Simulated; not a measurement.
# MoSe2: the cell at several levels of theory, part 3 of 3

The system is MoSe2 in the 3R-MoS2 structure, a generated structure that needn't be the ground state.

Plane waves.

## Step 4: Relaxing with PBE-D4

The input, input.yaml:

```yaml
crystal:
  lattice:
    - [1.6413224448, 0.9476179553, 6.331524529]
    - [-1.6413224448, 0.9476179553, 6.331524529]
    - [0.0, -1.8952359107, 6.331524529]
  atoms:
    - { symbol: Mo, position: [-3.92041e-05, -3.92041e-05, -3.92041e-05] }
    - { symbol: Se, position: [0.4213148518, 0.4213148518, 0.4213148518] }
    - { symbol: Se, position: [0.2453910189, 0.2453910189, 0.2453910189] }
kpoints:
  mp_grid: { grid: [8, 8, 8] }
hamiltonian:
  xc: pbe
  dispersion: d4
scf:
  occupations: { method: fermi_dirac, width: 0.02 }
relax:
  f_tol: 0.005
  cell: {}
output:
  write_density: true
  write_potential: true
  elf: true
  volumetric_format: npy
```

Run with:

```bash
dft run input.yaml --threads 2 --pin off --max-ram 2211MiB --backend cpu --events-out ev --progress --plain --runs-dir out
```

The program printed:

```text
Warning: RAYON_NUM_THREADS=2 ignored (pool sized by the plan → 2); use --threads N
basis.fft_grid_basis auto: the FFT boxes are laid along the combinations [[1, -1, 0], [0, 1, 0], [0, -1, 1]] of the cell's own vectors, 3.283, 6.609 and 3.283 Å long. The dense box has 24×45×24 points. Along the cell's own vectors, as sized, it would have 45×45×45, 3.52 times as many. Of the 6 symmetry operations that the crystal satisfies within crystal.symmetry.tolerance (time reversal apart; of a slab, those that keep its plane) the dense box along the cell's own vectors carries 6, and the one as laid loses 4 of those. basis.fft_grid_basis: typed keeps the cell's own vectors: state it where this run's energies or levels are differenced outside the engine with another run's, or held beside a run that keeps those vectors. Those combinations have planes normal to reciprocal vector 3, as the cell's own vectors have. Each planar average written beside output.write_density, output.write_potential has a row for each plane of the box: 24. The volumetric files lie along those combinations, not along the cell's own vectors: a cube or XSF file states them, and fields.json those of NumPy files.
Engine: dft, x86_64-unknown-linux-gnu
Pseudopotentials: kind: paw
Pseudopotential: Mo, paw, valence charge 14, recommended cutoff 420 eV (normal), Mo.paw
Pseudopotential: Se, paw, valence charge 16, recommended cutoff 420 eV (normal), Se.paw
Functional definition: PBE
  parameter kappa = 0.804
  parameter beta = 0.06672455060314922
  exchange = pbe_x(kappa = kappa, mu = beta*pi^2/3)
  correlation = pbe_c(beta = beta)
Crystal: 3 atoms, lattice volume = 59.086 Å³
Basis set: ecut = 420 eV, 1179 PW (Γ), FFT grids on a1−a2, a2, −a2+a3, exchange–correlation on 48×90×48 points (8 copies of the dense FFT grid, shifted against one another)
Bands: 28, of which v1, the nominal top of the filled ones, is band 23 counted from 1 (22 counted from 0)
Symmetry: 6 space group operations
Space group: R3m (ITA 160), of the structure as read, at distance tolerance 3.9e-5 Å
k-points: 65 of 512 (time reversal used)
Non-local potential: Mo, projectors of the file, l = 0: 3, l = 1: 2, l = 2: 2, l = 3: 1
Non-local potential: Se, projectors of the file, l = 0: 2, l = 1: 2, l = 2: 3, l = 3: 1
PAW form: soft (Blöchl's): semilocal exchange-correlation on the pseudo side does not see the compensation charge
PAW one-centre angular grid: Mo, 590 points (default); XC on 64 Gauss nodes
PAW one-centre angular grid: Se, 590 points (default); XC on 64 Gauss nodes
Initial density: superposition of atomic densities (neutral atoms: chi_scale 0, normalization atom), corrected by the library's trained network
Initial wavefunctions: pseudopotential atomic-orbital guess
Functional: x = pbe(κ = 0.804, μ = 0.2195149727645171), c = pbe(β = 0.06672455060314922)
SCF iter   1: F=—  HF=-15897.578177 eV  |F-HF|=—  |Δ(HF+E_count)|=         —  Δρ=5.10e-3  dr2=9.29e-3  ethr=1.77e-3  ⟨swp⟩=6.1  Hψ=7281  notcnv=0
preconditioner: auto → Resta (q_TF=auto, 2.617 Å⁻¹)  ε∞=6.6  [insulator: Δε(μ)=0.862 eV  Ē_g=8.644 eV  σ=0.020 eV  W_gap=1.00  n_scr=22 (ndim 8)  ℏωp=20.5 eV  f_vac=0.027  D(μ)=0.00/eV (n_scr^D=0)  ε∞_Penn≈6.6]
SCF iter   2: F=—  HF=-15897.582523 eV  |F-HF|=—  |Δ(HF+E_count)|=   4.35e-3  Δρ=2.94e-3  dr2=1.91e-3  ethr=2.02e-5  ⟨swp⟩=2.0  Hψ=3136  notcnv=0  defer=63
SCF iter   3: F=—  HF=-15897.583781 eV  |F-HF|=—  |Δ(HF+E_count)|=   1.26e-3  Δρ=1.60e-3  dr2=5.96e-4  ethr=4.15e-6  ⟨swp⟩=2.4  Hψ=2586  notcnv=0  defer=63
SCF iter   4: F=—  HF=-15897.584404 eV  |F-HF|=—  |Δ(HF+E_count)|=   6.23e-4  Δρ=1.11e-4  dr2=4.82e-6  ethr=1.30e-6  ⟨swp⟩=2.0  Hψ=2402  notcnv=0  defer=63
SCF iter   5: F=—  HF=-15897.584405 eV  |F-HF|=—  |Δ(HF+E_count)|=   3.91e-7  Δρ=4.89e-5  dr2=1.30e-6  ethr=1.05e-8  ⟨swp⟩=2.0  Hψ=3189  notcnv=0  defer=63
SCF iter   6: F=—  HF=-15897.584406 eV  |F-HF|=—  |Δ(HF+E_count)|=   1.51e-6  Δρ=1.69e-5  dr2=2.31e-7  ethr=2.82e-9  ⟨swp⟩=2.0  Hψ=3187  notcnv=0  defer=63
SCF iter   7: F=-15897.584407 eV  HF=-15897.584407 eV  |F-HF|=2.56e-8  |Δ(HF+E_count)|=   3.43e-7  Δρ=5.39e-6  dr2=2.38e-8  ethr=2.17e-10  ⟨swp⟩=8.6  Hψ=11066  notcnv=0
SCF 1 converged in 7 iterations: F = -15897.584407 eV  dr2 = 2.38e-8
relax step   1: F+E_penalty+E_count = -15897.58440660 eV  Δ(F+E_penalty+E_count) = +0.000e0 eV  max|allowed force component| = 2.163e-3 eV/Å  Δτ_max = 0.0000 Å  P = +0.340 GPa  Ω = 59.086 Å³  (7 SCF iters, dr2 threshold 1.00e-7 eV, accepted)
Crystal: 3 atoms, lattice volume = 60.105 Å³
Basis set: ecut = 420 eV, 1197 PW (Γ), FFT grids on a1−a2, a2, −a2+a3, exchange–correlation on 48×90×48 points (8 copies of the dense FFT grid, shifted against one another)
Initial density: handed on by an earlier stage of this run
Initial wavefunctions: those handed on with the density
iter 1 solved again at ethr=1.03e-5 eV; its pass at ethr=3.10e-3 eV (dr2=4.72e-3 eV) is discarded
SCF iter   1: F=—  HF=-15897.584289 eV  |F-HF|=—  |Δ(HF+E_count)|=         —  Δρ=1.86e-3  dr2=4.36e-3  ethr=1.03e-5  ⟨swp⟩=1.5  Hψ=8999  notcnv=0
preconditioner: auto → Resta (q_TF=auto, 2.609 Å⁻¹)  ε∞=6.6  [insulator: Δε(μ)=0.905 eV  Ē_g=8.599 eV  σ=0.020 eV  W_gap=1.00  n_scr=22 (ndim 8)  ℏωp=20.3 eV  f_vac=0.036  D(μ)=0.00/eV (n_scr^D=0)  ε∞_Penn≈6.6]
SCF iter   2: F=—  HF=-15897.583570 eV  |F-HF|=—  |Δ(HF+E_count)|=   7.19e-4  Δρ=1.06e-3  dr2=8.23e-4  ethr=9.47e-6  ⟨swp⟩=2.0  Hψ=2333  notcnv=0
SCF iter   3: F=—  HF=-15897.583432 eV  |F-HF|=—  |Δ(HF+E_count)|=   1.37e-4  Δρ=5.02e-4  dr2=4.38e-4  ethr=1.79e-6  ⟨swp⟩=2.0  Hψ=2581  notcnv=0
SCF iter   4: F=—  HF=-15897.583396 eV  |F-HF|=—  |Δ(HF+E_count)|=   3.67e-5  Δρ=1.77e-4  dr2=2.23e-5  ethr=9.52e-7  ⟨swp⟩=2.0  Hψ=2098  notcnv=0
SCF iter   5: F=—  HF=-15897.583409 eV  |F-HF|=—  |Δ(HF+E_count)|=   1.31e-5  Δρ=3.98e-5  dr2=1.99e-6  ethr=4.86e-8  ⟨swp⟩=2.0  Hψ=3224  notcnv=0
SCF iter   6: F=—  HF=-15897.583408 eV  |F-HF|=—  |Δ(HF+E_count)|=   6.54e-7  Δρ=2.36e-5  dr2=5.15e-7  ethr=6.52e-10  ⟨swp⟩=9.9  Hψ=15960  notcnv=0
SCF iter   7: F=-15897.583409 eV  HF=-15897.583409 eV  |F-HF|=4.68e-9  |Δ(HF+E_count)|=   7.52e-7  Δρ=6.66e-6  dr2=2.78e-8  ethr=6.52e-10  ⟨swp⟩=8.8  Hψ=13614  notcnv=0
SCF 2 converged in 7 iterations: F = -15897.583409 eV  dr2 = 2.78e-8
  Residual-converged pass: ⟨swp⟩=1.0  Hψ=2080  notcnv=0  max |occ|·‖R‖ = 7.0e-9 eV (tolerance 1.0e-8 eV)  dr2=2.78e-8  dr2_onsite=4.30e-8  max |Δocc| = 2.1e-20
relax step   2: F+E_penalty+E_count = -15897.58340892 eV  Δ(F+E_penalty+E_count) = +9.977e-4 eV  max|allowed force component| = 7.840e-2 eV/Å  Δτ_max = 0.0217 Å  P = -0.249 GPa  Ω = 60.105 Å³  energy of the carried Pulay correction = -1.430e-4 eV  (7 SCF iters, dr2 threshold 3.00e-7 eV, rejected (line search))
Crystal: 3 atoms, lattice volume = 59.489 Å³
iter 1 solved again at ethr=3.85e-6 eV; its pass at ethr=3.10e-3 eV (dr2=1.77e-3 eV) is discarded
SCF iter   1: F=—  HF=-15897.585219 eV  |F-HF|=—  |Δ(HF+E_count)|=         —  Δρ=1.17e-3  dr2=1.80e-3  ethr=3.85e-6  ⟨swp⟩=2.0  Hψ=8679  notcnv=0
preconditioner: auto → Resta (q_TF=auto, 2.614 Å⁻¹)  ε∞=6.6  [insulator: Δε(μ)=0.870 eV  Ē_g=8.617 eV  σ=0.020 eV  W_gap=1.00  n_scr=22 (ndim 8)  ℏωp=20.4 eV  f_vac=0.030  D(μ)=0.00/eV (n_scr^D=0)  ε∞_Penn≈6.6]
SCF iter   2: F=—  HF=-15897.584922 eV  |F-HF|=—  |Δ(HF+E_count)|=   2.97e-4  Δρ=6.78e-4  dr2=3.38e-4  ethr=3.85e-6  ⟨swp⟩=2.0  Hψ=2291  notcnv=0
SCF iter   3: F=—  HF=-15897.584861 eV  |F-HF|=—  |Δ(HF+E_count)|=   6.06e-5  Δρ=3.15e-4  dr2=1.75e-4  ethr=7.36e-7  ⟨swp⟩=2.0  Hψ=2297  notcnv=0
SCF iter   4: F=—  HF=-15897.584846 eV  |F-HF|=—  |Δ(HF+E_count)|=   1.53e-5  Δρ=1.13e-4  dr2=8.47e-6  ethr=3.80e-7  ⟨swp⟩=2.0  Hψ=2056  notcnv=0
SCF iter   5: F=—  HF=-15897.584845 eV  |F-HF|=—  |Δ(HF+E_count)|=   1.31e-6  Δρ=2.11e-5  dr2=5.49e-7  ethr=1.84e-8  ⟨swp⟩=2.4  Hψ=3083  notcnv=0
SCF iter   6: F=—  HF=-15897.584844 eV  |F-HF|=—  |Δ(HF+E_count)|=   2.76e-7  Δρ=1.35e-5  dr2=1.61e-7  ethr=1.19e-9  ⟨swp⟩=2.0  Hψ=3250  notcnv=0
SCF iter   7: F=—  HF=-15897.584844 eV  |F-HF|=—  |Δ(HF+E_count)|=   2.04e-7  Δρ=3.75e-6  dr2=9.30e-9  ethr=3.50e-10  ⟨swp⟩=2.0  Hψ=2404  notcnv=0
SCF iter   8: F=—  HF=-15897.584844 eV  |F-HF|=—  |Δ(HF+E_count)|=   1.30e-8  Δρ=8.81e-7  dr2=5.94e-10  ethr=2.02e-11  ⟨swp⟩=2.0  Hψ=3136  notcnv=0
SCF iter   9: F=—  HF=-15897.584844 eV  |F-HF|=—  |Δ(HF+E_count)|=   1.36e-9  Δρ=2.70e-7  dr2=6.47e-11  ethr=1.29e-12  ⟨swp⟩=2.0  Hψ=3177  notcnv=0
SCF iter  10: F=-15897.584844 eV  HF=-15897.584844 eV  |F-HF|=1.82e-11  |Δ(HF+E_count)|=  4.37e-11  Δρ=1.35e-7  dr2=1.76e-11  ethr=1.00e-12  ⟨swp⟩=6.0  Hψ=9053  notcnv=0
SCF 3 converged in 10 iterations: F = -15897.584844 eV  dr2 = 1.76e-11
relax step   3: F+E_penalty+E_count = -15897.58484449 eV  Δ(F+E_penalty+E_count) = -4.379e-4 eV  max|allowed force component| = 3.850e-3 eV/Å  Δτ_max = 0.0079 Å  P = +0.020 GPa  Ω = 59.489 Å³  energy of the carried Pulay correction = -5.714e-5 eV  (10 SCF iters, accepted)
Crystal: 3 atoms, lattice volume = 59.550 Å³
iter 1 solved again at ethr=3.23e-8 eV; its pass at ethr=3.10e-3 eV (dr2=1.49e-5 eV) is discarded
SCF iter   1: F=—  HF=-15897.584872 eV  |F-HF|=—  |Δ(HF+E_count)|=         —  Δρ=1.64e-4  dr2=1.19e-5  ethr=3.23e-8  ⟨swp⟩=3.1  Hψ=9174  notcnv=0
preconditioner: auto → Resta (q_TF=auto, 2.613 Å⁻¹)  ε∞=6.6  [insulator: Δε(μ)=0.883 eV  Ē_g=8.616 eV  σ=0.020 eV  W_gap=1.00  n_scr=22 (ndim 8)  ℏωp=20.4 eV  f_vac=0.033  D(μ)=0.00/eV (n_scr^D=0)  ε∞_Penn≈6.6]
SCF iter   2: F=—  HF=-15897.584867 eV  |F-HF|=—  |Δ(HF+E_count)|=   4.77e-6  Δρ=8.78e-5  dr2=3.61e-6  ethr=2.58e-8  ⟨swp⟩=1.4  Hψ=2016  notcnv=0
SCF iter   3: F=—  HF=-15897.584866 eV  |F-HF|=—  |Δ(HF+E_count)|=   2.91e-7  Δρ=3.23e-5  dr2=1.35e-6  ethr=7.84e-9  ⟨swp⟩=3.0  Hψ=3178  notcnv=0
SCF iter   4: F=—  HF=-15897.584866 eV  |F-HF|=—  |Δ(HF+E_count)|=   1.14e-7  Δρ=1.21e-5  dr2=1.02e-7  ethr=2.94e-9  ⟨swp⟩=2.0  Hψ=1928  notcnv=0
SCF iter   5: F=-15897.584866 eV  HF=-15897.584866 eV  |F-HF|=1.56e-9  |Δ(HF+E_count)|=   4.17e-8  Δρ=2.59e-6  dr2=9.71e-9  ethr=7.31e-11  ⟨swp⟩=7.9  Hψ=10781  notcnv=0
SCF 4 converged in 5 iterations: F = -15897.584866 eV  dr2 = 9.71e-9
relax step   4: F+E_penalty+E_count = -15897.58486640 eV  Δ(F+E_penalty+E_count) = -2.190e-5 eV  max|allowed force component| = 4.194e-3 eV/Å  Δτ_max = 0.0019 Å  P = +0.008 GPa  Ω = 59.550 Å³  energy of the carried Pulay correction = -6.612e-5 eV  (5 SCF iters, dr2 threshold 3.36e-8 eV, accepted)
Crystal: 3 atoms, lattice volume = 59.560 Å³
iter 1 solved again at ethr=2.69e-9 eV; its pass at ethr=3.10e-3 eV (dr2=1.24e-6 eV) is discarded
SCF iter   1: F=—  HF=-15897.584871 eV  |F-HF|=—  |Δ(HF+E_count)|=         —  Δρ=4.07e-5  dr2=1.10e-6  ethr=2.69e-9  ⟨swp⟩=3.1  Hψ=9446  notcnv=0
preconditioner: auto → Resta (q_TF=auto, 2.613 Å⁻¹)  ε∞=6.6  [insulator: Δε(μ)=0.885 eV  Ē_g=8.616 eV  σ=0.020 eV  W_gap=1.00  n_scr=22 (ndim 8)  ℏωp=20.4 eV  f_vac=0.033  D(μ)=0.00/eV (n_scr^D=0)  ε∞_Penn≈6.6]
SCF iter   2: F=—  HF=-15897.584869 eV  |F-HF|=—  |Δ(HF+E_count)|=   2.38e-6  Δρ=2.35e-5  dr2=2.67e-7  ethr=2.39e-9  ⟨swp⟩=1.1  Hψ=1824  notcnv=0
SCF iter   3: F=—  HF=-15897.584869 eV  |F-HF|=—  |Δ(HF+E_count)|=   1.77e-8  Δρ=1.12e-5  dr2=1.00e-7  ethr=5.80e-10  ⟨swp⟩=2.6  Hψ=2490  notcnv=0
SCF iter   4: F=-15897.584869 eV  HF=-15897.584869 eV  |F-HF|=2.27e-9  |Δ(HF+E_count)|=   2.48e-9  Δρ=2.38e-6  dr2=3.56e-9  ethr=1.51e-11  ⟨swp⟩=6.0  Hψ=11079  notcnv=0
SCF 5 converged in 4 iterations: F = -15897.584869 eV  dr2 = 3.56e-9
relax step   5: F+E_penalty+E_count = -15897.58486906 eV  Δ(F+E_penalty+E_count) = -2.667e-6 eV  max|allowed force component| = 7.223e-4 eV/Å  Δτ_max = 0.0003 Å  P = -0.003 GPa  Ω = 59.560 Å³  energy of the carried Pulay correction = -6.770e-5 eV  (4 SCF iters, dr2 threshold 6.95e-9 eV, accepted)
Initial wavefunctions: pseudopotential atomic-orbital guess (no wavefunctions were taken with the density)
iter 1 solved again at ethr=1.78e-7 eV; its pass at ethr=3.10e-3 eV (dr2=8.21e-5 eV) is discarded
SCF iter   1: F=—  HF=-15897.584195 eV  |F-HF|=—  |Δ(HF+E_count)|=         —  Δρ=3.17e-4  dr2=1.29e-6  ethr=1.78e-7  ⟨swp⟩=3.5  Hψ=11765  notcnv=0
SCF iter   2: F=—  HF=-15897.584746 eV  |F-HF|=—  |Δ(HF+E_count)|=   5.51e-4  Δρ=1.61e-4  dr2=3.38e-7  ethr=2.80e-9  ⟨swp⟩=2.1  Hψ=2400  notcnv=0
SCF iter   3: F=—  HF=-15897.584936 eV  |F-HF|=—  |Δ(HF+E_count)|=   1.90e-4  Δρ=1.26e-5  dr2=1.34e-7  ethr=7.35e-10  ⟨swp⟩=2.1  Hψ=2373  notcnv=0
SCF iter   4: F=—  HF=-15897.584937 eV  |F-HF|=—  |Δ(HF+E_count)|=   4.47e-7  Δρ=1.90e-6  dr2=1.61e-9  ethr=2.91e-10  ⟨swp⟩=2.0  Hψ=1913  notcnv=0
SCF iter   5: F=—  HF=-15897.584937 eV  |F-HF|=—  |Δ(HF+E_count)|=   1.87e-8  Δρ=6.58e-7  dr2=7.52e-10  ethr=3.50e-12  ⟨swp⟩=2.5  Hψ=3191  notcnv=0
SCF iter   6: F=—  HF=-15897.584937 eV  |F-HF|=—  |Δ(HF+E_count)|=  4.87e-10  Δρ=3.46e-7  dr2=1.96e-10  ethr=1.63e-12  ⟨swp⟩=2.0  Hψ=2256  notcnv=0
SCF iter   7: F=-15897.584937 eV  HF=-15897.584937 eV  |F-HF|=7.28e-12  |Δ(HF+E_count)|=  1.86e-10  Δρ=6.62e-8  dr2=3.92e-12  ethr=1.00e-12  ⟨swp⟩=4.3  Hψ=8877  notcnv=0
SCF 6 converged in 7 iterations: F = -15897.584937 eV  dr2 = 3.92e-12
relax step   6: F+E_penalty+E_count = -15897.58493670 eV  Δ(F+E_penalty+E_count) = -6.763e-5 eV  max|allowed force component| = 7.438e-4 eV/Å  Δτ_max = 0.0000 Å  P = -0.004 GPa  Ω = 59.560 Å³  stress off target by 3.65e-3 GPa  SCF on the basis re-selected at this cell (its energy is not comparable with the rows above)  (7 SCF iters)
basis re-selected at this cell: Δ(F+E_penalty+E_count) = -6.763e-5 eV, ΔP = -0.001 GPa vs the last step (what re-selecting the basis moved, of the pressure what is left beyond the Pulay correction that the steps carried, after the strain that the cell walked since its last selection, with what the two solves' SCF thresholds leave and, on support functions, any second-order correction that the steps lacked; it is no measure of the basis error at this ecutwfc). This SCF's stress stands 3.65e-3 GPa from its target on what of the cell is left free (relax.cell.stress_tol is 5.00e-2 GPa) and its largest allowed force component is 7.44e-4 eV/Å (relax.f_tol is 5.00e-3 eV/Å): within both
SCF converged after 7 iterations
Free energy (F): -15897.584937 eV
Harris-Foulkes:  -15897.584937 eV  (|F-HF|=7.28e-12)
Internal energy: -15897.584937 eV  (E = F + TS)
E sigma→0 (E₀):  -15897.584937 eV
Fermi energy:    13.194911 eV
--- Per-component energies (eV) ---
  E_band       = -800.920985
  E_kinetic    = 680.178850
  E_local      = -5754.680152  (includes V_loc(G=0)·N_el)
  E_nonlocal   = -1047.856114
  E_hartree    = 2727.561124
  E_xc         = -393.219893
  E_vxc        = -427.190112  (∫ρ·V_xc dr)
  E_paw        = -7024.152123  (= ΣΔE_a)
  E_vpaw       = 293.505459  (= ΣTr[D̂ρ^β])
  E_aug_tail   = -0.001133  (compensation charges beyond the density's cutoff)
  E_ewald      = -5083.985443
  E_disp       = -1.430053  (pairwise vdW)
  E_smearing   = -0.000000  (= −TS)
  E_closure    = -0.000000  (closes the sum)
  Σ components = -15897.584937   (vs F -15897.584937, Δ=0.00e0)
--- Forces (eV/Å), atoms counted from 1 ---
  atom   1  Mo     0.00000000     0.00000000    -0.00005583
  atom   2  Se    -0.00000000     0.00000000    -0.00068801
  atom   3  Se     0.00000000    -0.00000000     0.00074380
  max |Σ_I F_I| component: 3.20e-8 eV/Å
--- Stress (GPa, compression-positive) ---
       -0.003637       0.000000       0.000000
        0.000000      -0.003637      -0.000000
       -0.000000      -0.000000      -0.003653
  P = ⅓ Tr σ = -0.0036 GPa (-0.036 kbar)
--- Band table (eV; the first three rows and the last of 65) ---
  k-point 0: bands = ["-48.4559", "-35.0623", "-35.0623", "-35.0603", "-35.0603", "-35.0280", "-35.0280", "-35.0237", "-35.0237", "-35.0144", "-35.0088", "-22.6216", "-22.4239", "-22.4239", "-2.1646", "-0.7166", "6.1776", "10.2325", "10.2325", "11.1936", "11.1936", "11.5763", "12.0689", "15.1443", "15.1443", "15.5692", "15.5692", "18.0615"]
  k-point 1: bands = ["-48.4524", "-35.0622", "-35.0616", "-35.0603", "-35.0596", "-35.0282", "-35.0281", "-35.0239", "-35.0238", "-35.0141", "-35.0084", "-22.6128", "-22.4639", "-22.4330", "-1.9431", "-0.6184", "6.4541", "9.7044", "10.4360", "10.4514", "10.8518", "11.5944", "12.1689", "14.6521", "14.9463", "15.2555", "15.4458", "19.0954"]
  k-point 2: bands = ["-48.4438", "-35.0622", "-35.0602", "-35.0601", "-35.0581", "-35.0287", "-35.0283", "-35.0244", "-35.0240", "-35.0133", "-35.0077", "-22.5917", "-22.5594", "-22.4548", "-1.3453", "-0.3562", "7.0580", "8.6109", "9.2230", "10.2007", "11.0126", "11.3673", "11.4873", "13.9091", "14.7400", "15.4868", "15.8406", "19.7066"]
  k-point 64: bands = ["-48.4559", "-35.0623", "-35.0623", "-35.0603", "-35.0603", "-35.0281", "-35.0281", "-35.0236", "-35.0236", "-35.0143", "-35.0089", "-22.6216", "-22.4239", "-22.4239", "-1.8024", "-1.2518", "7.4670", "9.2278", "10.2081", "10.2081", "11.2354", "11.2354", "12.7769", "15.3024", "15.3024", "15.3684", "15.3684", "18.5630"]
--- Relaxed structure (5 steps of the walk, 4 accepted, 1 SCFs on fresh bases) ---
  F+E_penalty+E_count = -15897.58493670 eV   max|allowed force component| = 7.438e-4 eV/Å   (the final SCF, on the basis selected at the relaxed cell)
  cell:  # Å, volume = 59.5602 Å³
    - [1.6429688201020742, 0.9485684905393286, 6.369521343951174]
    - [-1.6429688201020742, 0.9485684905393286, 6.369521343951174]
    - [2.9051951796985893e-34, -1.8971369811289567, 6.369521343943682]
  atoms:
    - { symbol: Mo, position: [-3.6370427626768034e-5, -3.6370427626768034e-5, -3.6370427626768034e-5] }
    - { symbol: Se, position: [0.4207875582011028, 0.4207875582011028, 0.4207875582011028] }
    - { symbol: Se, position: [0.24591547882652398, 0.24591547882652398, 0.245915478826524] }
```

Wall time 26 s (2 threads of Intel Xeon Platinum 8375C at 2.90GHz (Ice Lake), shared host); peak memory 0.49 GiB.

The path of the relaxation:

| step | energy change (meV/atom) | largest force (eV/Å) | pressure (GPa) | volume (Å³/atom) |
| --- | --- | --- | --- | --- |
| 1 | 0.0 | 0.0022 | 0.34 | 19.695 |
| 2* | 0.3 | 0.0784 | -0.25 | 20.035 |
| 3 | -0.1 | 0.0039 | 0.02 | 19.830 |
| 4 | -0.2 | 0.0042 | 0.01 | 19.850 |
| 5 | -0.2 | 0.0007 | 0.00 | 19.853 |
| 6 | -0.2 | 0.0007 | 0.00 | 19.853 |

A star marks a trial step that the optimiser took back.

The table lists every geometry solved, with passes on a fresh basis, whose energies don't compare exactly with the rows above.

|  | before | after | change |
| --- | --- | --- | --- |
| a (Å) | 3.283 | 3.286 | +0.10 % |
| c (Å) | 18.995 | 19.109 | +0.60 % |
| volume (Å³/atom) | 19.695 | 19.853 | +0.80 % |
| shortest distance (Å) | 2.526 | 2.527 | +0.06 % |
| space group | R3m | R3m | same |

Axes a, b and c in the maps are those of this run's conventional cell (a, b, c = 3.286, 3.286, 19.109 Å).

Density in a lattice plane of the grid's cell (edges 3.29 and 19.11 Å, at 0.000 of the third edge), which holds Mo and Se.

Values in e/Å³, 12 rows by 6 columns:
```
 0.16  0.22  0.42  0.56  0.42  0.22
 0.02  0.03  0.05  0.07  0.05  0.03
 0.08  0.15  0.41  0.65  0.41  0.15
 0.14  0.19  0.42  0.76  0.42  0.19
 0.07  0.15  0.42  0.65  0.41  0.15
 0.10  0.08  0.05  0.05  0.05  0.08
41.10  5.04  0.43  0.16  0.43  5.01
 0.21  0.23  0.42  0.76  0.42  0.24
38.81  4.88  0.43  0.16  0.43  4.89
 0.11  0.08  0.05  0.05  0.05  0.08
 0.16  0.22  0.42  0.57  0.42  0.22
 6.29  4.43  0.46  0.20  0.46  4.43
```
Columns run along the first of these edges and rows up along the second, over one cell in 6 and 12 even steps from the bottom left corner. Atoms in the plane (fractional): Mo at (1.00, 1.00), Se at (0.00, 0.42), Se at (1.00, 0.25).

ELF in the same plane.

Ten even steps from '0' (0.01) to '9' (0.88):
```
325752
137873
001210
005650
027872
222322
322222
027872
016861
420002
896069
377277
332223
662126
167176
995059
001410
137873
325752
282328
```
Columns run along the first of these edges and rows up along the second, over one cell in 6 and 20 even steps from the bottom left corner. Atoms in the plane (fractional): Mo at (1.00, 1.00), Se at (0.00, 0.42), Se at (1.00, 0.25).

Both are smooth fields of the valence electrons: close to the nuclei they are not physical.

The highest ELF values outside the cores: 0.89 beside Se, off the lines to its neighbours, 0.9 Å from Se; 0.79 on the Se–Mo line, 0.9 Å from Se; 0.79 in the shell around Se, 0.8 Å from Se.

## Step 5: All levels compared

This closing draws on all 3 parts.

| level | a (Å) | c (Å) | volume (Å³/atom) | space group | SCF geometries |
| --- | --- | --- | --- | --- | --- |
| PBE-D3(BJ) | 3.283 | 18.995 | 19.695 | R3m | 7 |
| r2SCAN+rVV10 | 3.308 | 19.599 | 20.642 | R3m | 7 |
| PBE-D4 | 3.286 | 19.109 | 19.853 | R3m | 6 |

In words: From the start to the first minimum the volume moved by -23.0 %. The volume runs from PBE-D3(BJ) (least) to r2SCAN+rVV10 (most), a spread of 4.8 %, or 1.6 % in length if all axes shared it alike.
